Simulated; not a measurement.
**Is this Cd3Hg2Se5 stable against decomposition?**

Method: DFT PBE, scalar-relativistic, plane waves, PAW. All cells share a 420 eV cutoff and Γ-centred k meshes spaced at most about 0.3 Å⁻¹ (about 0.25 or finer for metals, 2π included). No spin polarisation.

Formation energies are uncorrected and refer to the elements' standard structures at the same level. The references include crystalline Hg.

These are static total energies at zero pressure. The k mesh leaves some 4 meV/atom of noise in the energy of each metallic cell. These runs have no spin–orbit coupling, which can matter for Hg. The reference form of Se is held partly by dispersion forces, which this level lacks.

The competitors are the elements and 9 reference phases of this chemical system (from databases or known types, among them Cd2Hg, Cd3Hg, CdHg, CdHg2, CdHg3, CdHgSe2, CdSe, CdSe2), relaxed at the same level; other known phases may be missing.

The candidate was reached from: Cd and Hg ordered on zinc blende sites.

```
Cd Hg Se
1.0
    -2.20160    2.20160   15.52876
     2.20160   -2.20160   15.52876
     2.20160    2.20160  -15.52876
Cd Hg Se
3 2 5
Cartesian
  0.0000 0.0000 0.0000
  0.0000 0.0000 6.2252
  0.0000 0.0000 24.8324
  0.0000 0.0000 18.6418
  0.0000 0.0000 12.4157
  0.0000 2.2016 1.5359
  2.2016 0.0000 4.6897
  0.0000 2.2016 7.7644
  2.2016 0.0000 10.8391
  0.0000 2.2016 13.9928
```

Q: Where does it stand against these competitors?

A: Too close to call. Its formation energy is -0.464 eV/atom. The lowest competing mixture at this composition is this:

```tsv
phase	space group	source	share of atoms	ΔE_f (eV/atom)
CdSe	F-43m (No. 216)	Materials Project	0.6000	-0.633
HgSe	F-43m (No. 216)	COD	0.4000	-0.219
```

The mixture lies at -0.467 eV/atom, and the candidate lies level with it within the noise. The candidate matches no cell in the subsets of the Crystallography Open Database and the Materials Project at hand.
